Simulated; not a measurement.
Level of theory: DFT PBE, scalar-relativistic, plane waves, PAW. Settings: cutoff 420 eV, Γ-centred meshes spaced at most about 0.3 Å⁻¹, and about 0.25 Å⁻¹ or finer for metals (2π included), Gaussian smearing. No spin polarisation.

Each guess is relaxed in cell and atoms at zero pressure, on a coarse mesh first where it starts far from rest and then on a converged one. The steps can't lower the symmetry of the start, but it can rise. Energies are static (0 K, no zero-point motion).

Two unrelaxed guesses for Sn2Te3Pt:

A.

```yaml
crystal:
  lattice:
    - [6.36859, 0.00000, 0.00000]
    - [0.00000, 6.36859, 0.00000]
    - [0.00000, 0.00000, 5.27128]
  atoms:
    - { symbol: Sn, position: [0.00000, 0.50000, 0.50000] }
    - { symbol: Sn, position: [0.50000, 0.00000, 0.50000] }
    - { symbol: Te, position: [0.00000, 0.00000, 0.50000] }
    - { symbol: Te, position: [0.50000, 0.50000, 0.00000] }
    - { symbol: Te, position: [0.00000, 0.00000, 0.00000] }
    - { symbol: Pt, position: [0.50000, 0.50000, 0.50000] }
```

B.

```yaml
crystal:
  lattice:
    - [6.53668, 0.00000, 0.00000]
    - [-3.26834, 5.66093, 0.00000]
    - [0.00000, 0.00000, 4.80026]
  atoms:
    - { symbol: Sn, position: [0.66667, 0.33333, 0.00000] }
    - { symbol: Sn, position: [0.33333, 0.66667, 0.00000] }
    - { symbol: Te, position: [0.00000, 0.50000, 0.50000] }
    - { symbol: Te, position: [0.50000, 0.00000, 0.50000] }
    - { symbol: Te, position: [0.50000, 0.50000, 0.50000] }
    - { symbol: Pt, position: [0.00000, 0.00000, 0.00000] }
```

Question: Do they relax into the same structure? If not, which is lower?

Answer: No. A ends lower, by 284 meV/atom. A: P4/mmm at 35.6 Å³/atom → P4/mmm at 32.2 Å³/atom; B: P6/mmm at 29.6 Å³/atom → P6/mmm at 30.7 Å³/atom. Counting Te atoms around Pt and Sn (those within 1.25 times the shortest such distance or 1.15 times the sum of covalent radii; the shortest distance is added where it is long for a bond), the end of A has Sn 2, Pt 2 and the end of B has Sn 6 from 3.6 Å, Pt 12 from 4.3 Å. The end of A holds Te–Te chains (shortest 2.83 Å); the end of B holds Te–Te nets (shortest 2.89 Å). End of A. Conventional cell: a = 5.836 Å, c = 5.667 Å. Sn has 2 Pt at 2.92 Å and 2 Te at 2.92 Å; Te on its first site is surrounded by 2 Te at 2.83 Å and 4 Sn at 2.92 Å; Pt is surrounded by 2 Te at 2.83 Å and 4 Sn at 2.92 Å; 2 more sites not described. End of B. Conventional cell: a = 5.788 Å, c = 6.349 Å. Around Sn lie 3 Sn at 3.34 Å, 3 Pt at 3.34 Å and 6 Te at 3.59 Å; Te is surrounded by 4 Te at 2.89 Å and 4 Sn at 3.59 Å; around Pt lie 6 Sn at 3.34 Å.

Ends held by symmetry can be saddle points. Neither end is the lowest form computed: that has space group R-3m (No. 166) and lies 197 meV/atom below the better end. Even the lowest of the cells shown lies +0.20 eV/atom against the elements. Spin–orbit coupling, which can matter for Pt and Te, is left out. Some candidate types were left out of the draw beforehand, so a known form may be missing.
